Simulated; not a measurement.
A relaxed cell of BeTe₃ is given with its symmetry left out. The cell was found from a structure generator's guess, not taken from experiment.

Method: DFT PBE, scalar-relativistic, plane waves, PAW. Cutoff 420 eV, Γ-centred mesh, Gaussian smearing, no spin polarisation.

```cif
data_structure
_symmetry_space_group_name_H-M 'P 1'
_symmetry_Int_Tables_number 1
_cell_length_a 5.2069
_cell_length_b 5.2069
_cell_length_c 5.2069
_cell_angle_alpha 109.471
_cell_angle_beta 109.471
_cell_angle_gamma 109.471
_cell_volume 108.67
loop_
_atom_site_label
_atom_site_type_symbol
_atom_site_fract_x
_atom_site_fract_y
_atom_site_fract_z
_atom_site_occupancy
Be1 Be 0.00000 0.00000 0.00000 1
Te1 Te 0.00000 0.50000 0.50000 1
Te2 Te 0.50000 0.00000 0.50000 1
Te3 Te 0.50000 0.50000 0.00000 1
```

The zero of energy is the elements' standard structures at the same level; no fitted shifts are applied.

(1) Find its symmetry and describe it.

(2) How far does it lie from the elements in energy?

(3) Is it a metal?

Results:

(1) Im-3m (No. 229). Conventional cell: a = 6.012 Å. Be has 6 Te at 3.01 Å; Te is surrounded by 2 Be at 3.01 Å and 4 Te at 3.01 Å.

(2) +0.29 eV/atom. A positive value: parting into the elements would lower its energy.

(3) Yes, bands cross the Fermi level on the 12×12×12 mesh.

The last run used a 12×12×12 mesh for its 4-atom cell and Gaussian smearing of 0.10 eV. Spin–orbit coupling, which can matter for Te, is left out. The reference form of Te is held partly by dispersion forces, which this level lacks. A structure relaxed within its symmetry needn't be a true minimum. Another cell of BeTe3 relaxed alike, in P-6m2, lies 105 meV/atom lower, so this cell isn't the stable form at this level.

Wall-clock times with 4 atoms in the input, where recorded: PBE single point, 1.5 s; PBE cell relaxation (3 runs), 6.1 s to 2 min each. They ran on one thread of Arm Neoverse V2. Launch command: `dft run input.yaml --threads 1 --pin off --max-ram 2560MiB --backend cpu --events-out ev --progress --plain --runs-dir out`. Each time covers all that its run computed. The hosts were shared, so the times are rough. The program was a development build.
